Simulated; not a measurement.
The calculation used DFT PBE, scalar-relativistic, plane waves, PAW. All cells share a 420 eV cutoff and Γ-centred k meshes spaced about 0.3 Å⁻¹ or finer (0.25 for metals, 2π included). No spin polarisation.

This relaxed TlGa3Si cell comes from a structure search over trial cells.

```yaml
crystal:
  lattice:
    - [4.52209, 0.00000, 0.00000]
    - [0.00000, 4.52209, 0.00000]
    - [0.00000, 0.00000, 10.50314]
  atoms:
    - { symbol: Tl, position: [0.00000, 0.50000, 0.74806] }
    - { symbol: Tl, position: [0.50000, 0.00000, 0.25194] }
    - { symbol: Ga, position: [0.00000, 0.50000, 0.35893] }
    - { symbol: Ga, position: [0.50000, 0.00000, 0.64107] }
    - { symbol: Ga, position: [0.50000, 0.50000, 0.00000] }
    - { symbol: Ga, position: [0.00000, 0.00000, 0.00000] }
    - { symbol: Ga, position: [0.50000, 0.50000, 0.50000] }
    - { symbol: Ga, position: [0.00000, 0.00000, 0.50000] }
    - { symbol: Si, position: [0.00000, 0.50000, 0.12322] }
    - { symbol: Si, position: [0.50000, 0.00000, 0.87678] }
```

**Question.** Is this structure dynamically stable?

**Answer.** As far as tested, yes. The phonons on a 2×2×1 q mesh of the computed 10-atom cell show no imaginary mode. (Phonon run: 8×8×4 k mesh, Gaussian smearing of 0.10 eV.) After random moves of the atoms it relaxes back. The optical modes at Γ run from 25 to 320 cm⁻¹. Around Tl lie 12 Ga at 3.39–3.48 Å and 4 Si at 3.47 Å; Ga on a site of symmetry 4mm has 1 Si at 2.48 Å, 4 Ga at 2.70 Å and 4 Tl at 3.39 Å; Ga on a site of symmetry -4m2 has 4 Si at 2.61 Å, 4 Ga at 3.20 Å and 4 Tl at 3.48 Å; Si has 5 Ga at 2.48–2.61 Å and 4 Tl at 3.47 Å; 1 more site not described.

These runs have no spin–orbit coupling, which can matter for Tl. Phonons of metals hang on the k mesh and the smearing.

Wall-clock times, where recorded: PBE cell relaxation (10 atoms), 92 s on one thread; PBE phonon run, 14 min on 3 threads. They ran on Intel Xeon 6975P-C (Granite Rapids). Launch command of the longer: `dft run input.yaml --threads 3 --pin off --max-ram 7680MiB --backend cpu --events-out ev --progress --plain --runs-dir out`. This isn't a like-for-like benchmark. The hosts were shared, so the times are rough. The program was a development build.
